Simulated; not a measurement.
The calculation used DFT PBE, scalar-relativistic, plane waves, PAW. Cutoff 420 eV, Γ-centred meshes of about 0.25 Å⁻¹ or finer for metals and 0.3 Å⁻¹ for insulators (2π included), Gaussian smearing. Collinear spin where magnetic atoms keep a moment.

All energies are static (0 K, no zero-point motion).

Two relaxed structures of Sc5S:

A. (ferromagnetic moments up to 0.5 μB)

Space group P-3m1 (No. 164). a = 3.375 Å, b = 3.375 Å, c = 14.366 Å, α = 90.00°, β = 90.00°, γ = 120.00°
```csv
atom,site,symmetry,x,y,z
Sc,2c,3m.,0.0000,0.0000,0.2920
Sc,2d,3m.,0.3333,0.6667,0.8876
Sc,1b,-3m.,0.0000,0.0000,0.5000
S,1a,-3m.,0.0000,0.0000,0.0000
```

B. (no moments)

Space group P4/mmm (No. 123). a = 3.314 Å, b = 3.314 Å, c = 12.025 Å, α = 90.00°, β = 90.00°, γ = 90.00°
| atom | site | symmetry | x | y | z |
| --- | --- | --- | --- | --- | --- |
| Sc | 2h | 4mm | 0.5000 | 0.5000 | 0.3079 |
| Sc | 2g | 4mm | 0.0000 | 0.0000 | 0.1270 |
| Sc | 1b | 4/mmm | 0.0000 | 0.0000 | 0.5000 |
| S | 1c | 4/mmm | 0.5000 | 0.5000 | 0.0000 |

Task: Which form is favoured at zero pressure, and by what margin per atom?

Result: B is lower, by 15 meV/atom. A has space group P-3m1 (No. 164), 23.6 Å³/atom and no gap on its mesh; B has space group P4/mmm (No. 123), 22.0 Å³/atom and no gap. Counting Sc atoms around S (those within 1.25 times the shortest such distance or 1.15 times the sum of covalent radii), A has S 6 and B has S 8. Their magnetic states differ too. The denser one is the lower, and pressure would at first widen the difference. Both come from trial cells of a structure search, whose lowest cell (P-3m1, 23.1 Å³/atom) lies 118 meV/atom below the lower of the two.

For metals, differences of a few meV/atom aren't resolved. The magnetic state reached may not be the lowest. Trial moments fell under 0.15 μB along the way in P4/mmm; another start might hold them. Cells relaxed within their symmetry can be saddle points. Some structure types and database cells were kept out of the candidates from the start, so a known form may be missing.

Wall time of the runs with 6 atoms in the input, where recorded: PBE single point, 27 s; PBE cell relaxation (3 runs), 76 s to 2.1 min each. They ran on one thread of Intel Xeon Platinum 8488C (Sapphire Rapids). Launch command: `dft run input.yaml --threads 1 --pin off --max-ram 2560MiB --backend cpu --events-out ev --progress --plain --runs-dir out`. Each time covers all that its run computed. The hosts were shared, so the times are rough. The program was a development build.
